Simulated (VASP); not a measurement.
Write the native input for VASP 6.6.1 that does the following.

```
Task                   : single point
Functional             : LDA
Potentials or basis    : VASP PAW LDA potentials, release 64 (C, N)
Cutoff                 : 520 eV
k mesh                 : 2 × 2 × 1
Occupations            : gaussian, width 0.05 eV
Spin                   : no spin polarisation
Dipole correction      : no
Further INCAR settings : LREAL = Auto; ALGO = Fast; EDIFF = 1e-07; NBANDS = 57
```

The structure of C9N lies in POSCAR:

```
C9N
1.0
    7.3980000000      0.0000000000      0.0000000000
   -3.6990000000      6.4068560000      0.0000000000
    0.0000000000      0.0000000000     11.0000000000
C N
18 2
Direct
    0.0035794205     -0.0042666793      0.0815695455
    0.2277677054      0.1077935886      0.0814757273
    0.0035755677      0.3290935523      0.0815341818
    0.2277944043      0.4411619365      0.0813112727
    0.0035843190      0.6624451993      0.0815697273
    0.2277736710      0.7744951658      0.0814845455
    0.3369297975     -0.0042342141      0.0815080000
    0.5611257285      0.1078221518      0.0815074545
    0.3369586778      0.3291001078      0.0811393636
    0.5610698580      0.4411191698      0.0811534545
    0.3369593443      0.6624642414      0.0811495455
    0.5610684912      0.7744822109      0.0811671818
    0.6702650308     -0.0042139233      0.0814915455
    0.8944617238      0.1078366675      0.0815709091
    0.6702711615      0.3291086923      0.0814792727
    0.8944682541      0.4411430505      0.0815637273
    0.6702413769      0.6624278741      0.0813424545
    0.8944621014      0.7744840839      0.0815510000
    0.3630273590      0.5089157615      0.3537437273
    0.5338552849      0.5933999453      0.3552330909
```

The cell was built by a generator and needn't be a form met in nature.

One way to write it, as run:

INCAR

```
PREC = Accurate
ENCUT = 520
EDIFF = 1E-7
ISMEAR = 0
SIGMA = 0.05
LREAL = Auto
LASPH = True
NELM = 100
ALGO = Fast
ISIF = 2
LWAVE = False
LCHARG = True
GGA = CA
LELF = True
LVHAR = True
NBANDS = 57
```

KPOINTS

```
Automatic mesh
0
Gamma
  2 2 1
```

Potentials or basis: VASP PAW LDA potentials, release 64 (C, N).

Run with:

```console
$ cat potpaw_LDA.64/C/POTCAR potpaw_LDA.64/N/POTCAR > POTCAR
$ mpirun -np 1 vasp_std > vasp.out
```

Results of the run:

```yaml
Largest_force: 1.509 eV/Å
Band_gap_on_the_k_mesh: 0.15 eV, direct
```

Caveat: the k mesh is coarse (spacing up to 0.49 Å⁻¹), so the values aren't converged; the standard files for N, O and F lose accuracy on very short bonds.

It took 2.6 min on 1 thread of Intel(R) Xeon(R) Platinum 8488C (Sapphire Rapids), with other jobs on the host, peak memory 0.43 GiB.
